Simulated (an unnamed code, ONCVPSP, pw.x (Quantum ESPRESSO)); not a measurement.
## From atom to crystal: ONCV potential for zirconium (Zr)

```
Element                 : Zr
Generator               : ONCVPSP 4.0.1.1 (patched build)
Type                    : optimised norm-conserving Vanderbilt (ONCV)
Functional              : PBEsol
Relativity              : scalar-relativistic
Frozen core             : [Ar] 3d10
Valence charge          : 12
Reference configuration : 4s2 4p6 4d2 5s2
Partial waves           : 4s+5s: rc 2.00 bohr, ncon 4, nbas 8, qcut 5.5 1/bohr, 2 projectors; 4p: rc 1.95 bohr, ncon 3, nbas 6, qcut 6 1/bohr, 2 projectors, debl 0.9 Ha; 4d: rc 1.75 bohr, ncon 4, nbas 9, qcut 6 1/bohr, local
Local potential         : the d channel
Core correction         : Teter function, fcfact 4.5, rcfact 1.7
```

In the p channel the program set the typed energies aside and used -1.192, 0.250 Ha.

Atomic tests: cutoffs needed: 14 Ha and 18 Ha (the cutoffs (Ha) at which the residual kinetic energy of the hardest occupied pseudo-wave falls to 1 and 0.1 mHa per electron); ghost test: no bound ghost flagged; no localised positive-energy state flagged; largest excitation error: -17 meV (all-electron minus pseudo) for 4s2 4p6 4d3 5s0, out of 4 test configurations.

Crystal test: fcc Zr in pw.x 7.5, no spin, 13³ k-points, Fermi–Dirac smearing 0.01 Ry, cutoffs 50/200 Ry. The lattice is a test structure that the element need not adopt, and mesh and smearing are coarse.

pw.x input:

```
&control
  calculation='scf', prefix='x', pseudo_dir='./', outdir='./tmp', tstress=.true., disk_io='none'
/
&system
  ibrav=0, nat=1, ntyp=1, ecutwfc=50, ecutrho=200, nbnd=14,
  occupations='smearing', smearing='fd', degauss=0.01
/
&electrons
  conv_thr=1e-09, mixing_beta=0.4, electron_maxstep=70
/
ATOMIC_SPECIES
Zr 1.0 Zr.UPF
CELL_PARAMETERS angstrom
  0.00000000 2.23307465 2.23307465
  2.23307465 0.00000000 2.23307465
  2.23307465 2.23307465 0.00000000
ATOMIC_POSITIONS crystal
Zr 0.0000 0.0000 0.0000
K_POINTS automatic
13 13 13 0 0 0
```

```bash
pw.x < Zr.scf.in > Zr.scf.out
```

Problem. How does the run end?

Solution. It converges; the pressure is 0.44 GPa against 0.28 GPa from all-electron LAPW.  The log shows:

```
     number of electrons       =        12.00
     number of Kohn-Sham states=           14
     kinetic-energy cutoff     =      50.0000  Ry
     charge density cutoff     =     200.0000  Ry
     scf convergence threshold =      1.0E-09
     Exchange-correlation= PBESOL
     number of k points=    84  Fermi-Dirac smearing, width (Ry)=  0.0100
     iteration #  1     ecut=    50.00 Ry     beta= 0.40
     total energy              =    -107.03985106 Ry
     estimated scf accuracy    <       0.01461811 Ry
     iteration #  2     ecut=    50.00 Ry     beta= 0.40
     total energy              =    -107.04029747 Ry
     estimated scf accuracy    <       0.00189825 Ry
     iteration #  3     ecut=    50.00 Ry     beta= 0.40
     total energy              =    -107.04055838 Ry
     estimated scf accuracy    <       0.00012193 Ry
     iteration #  4     ecut=    50.00 Ry     beta= 0.40
     total energy              =    -107.04056269 Ry
     estimated scf accuracy    <       0.00000193 Ry
     iteration #  5     ecut=    50.00 Ry     beta= 0.40
     total energy              =    -107.04056311 Ry
     estimated scf accuracy    <       0.00000008 Ry
     iteration #  6     ecut=    50.00 Ry     beta= 0.40
     total energy              =    -107.04056311 Ry
     estimated scf accuracy    <          2.5E-09 Ry
     iteration #  7     ecut=    50.00 Ry     beta= 0.40
     the Fermi energy is    14.4664 ev
!    total energy              =    -107.04056312 Ry
     estimated scf accuracy    <          2.4E-10 Ry
     smearing contrib. (-TS)   =      -0.00644587 Ry
     The total energy is F=E-TS. E is the sum of the following terms:
     one-electron contribution =     -16.39371781 Ry
     hartree contribution      =      13.90202344 Ry
     xc contribution           =     -26.31542499 Ry
     ewald contribution        =     -78.22699788 Ry
     convergence has been achieved in   7 iterations
          total   stress  (Ry/bohr**3)                   (kbar)     P=        4.38
     Message from routine punch:
     Nothing written, as per user request (disk_io='none')
```

Timing: one of the runs behind this, made with ONCVPSP, took 5.5 s of wall time on one thread of Intel Xeon Platinum 8259CL. The command was `oncvpsp.x < Zr.dat > Zr.out`. The machine was shared, so the time is rough.
